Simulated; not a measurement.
# Stability checks on a candidate for V₂N

It was reached by relaxing an invented guess, and it needn't be the stable form of this composition.

The calculation used DFT PBE, scalar-relativistic, plane waves, PAW. Settings of the last relaxation (3-atom cell): 420 eV, 18×18×10 k points, Gaussian smearing of 0.10 eV, no spin polarisation.

```cif
data_structure
_symmetry_space_group_name_H-M 'P-3m1'
_symmetry_Int_Tables_number 164
_cell_length_a 2.8819
_cell_length_b 2.8819
_cell_length_c 4.4220
_cell_angle_alpha 90.000
_cell_angle_beta 90.000
_cell_angle_gamma 120.000
_cell_volume 31.81
loop_
_atom_site_label
_atom_site_type_symbol
_atom_site_symmetry_multiplicity
_atom_site_Wyckoff_symbol
_atom_site_fract_x
_atom_site_fract_y
_atom_site_fract_z
_atom_site_occupancy
V1 V 2 d 0.33333 0.66667 0.24931 1
N1 N 1 a 0.00000 0.00000 0.00000 1
```

The zero of energy is the elements' standard structures at the same level (N₂ as a molecule); no fitted shifts are applied.

Question: These tests were run: energy against the elements; phonons at Γ. What do they show?

Answer:

```
                       test                        result
energy against the elements                 −0.91 eV/atom
               phonons at Γ  lowest optical mode 213 cm⁻¹
```

It fails none of these tests. Whether a mixture of other phases lies lower isn't tested here. Phonons away from Γ weren't computed.

Trial moments died out on the coarse mesh, so the last step has no spin; another magnetic start might hold. The run for the phonons used an 18×18×10 k mesh and Fermi–Dirac smearing of 0.15 eV.

Wall time of the runs, where recorded: PBE single point (3 atoms), 9.2 s; PBE cell relaxation (2 runs, 3 atoms), 27 s to 2 min each; PBE phonon run, 13 min. They ran on one thread of Intel Xeon at 2.5 GHz (Skylake/Cascade Lake). Launch command: `dft run input.yaml --threads 1 --pin off --max-ram 2560MiB --backend cpu --events-out ev --progress --plain --runs-dir out`. Each time covers all that its run computed. The hosts were shared, and the program was a development build.
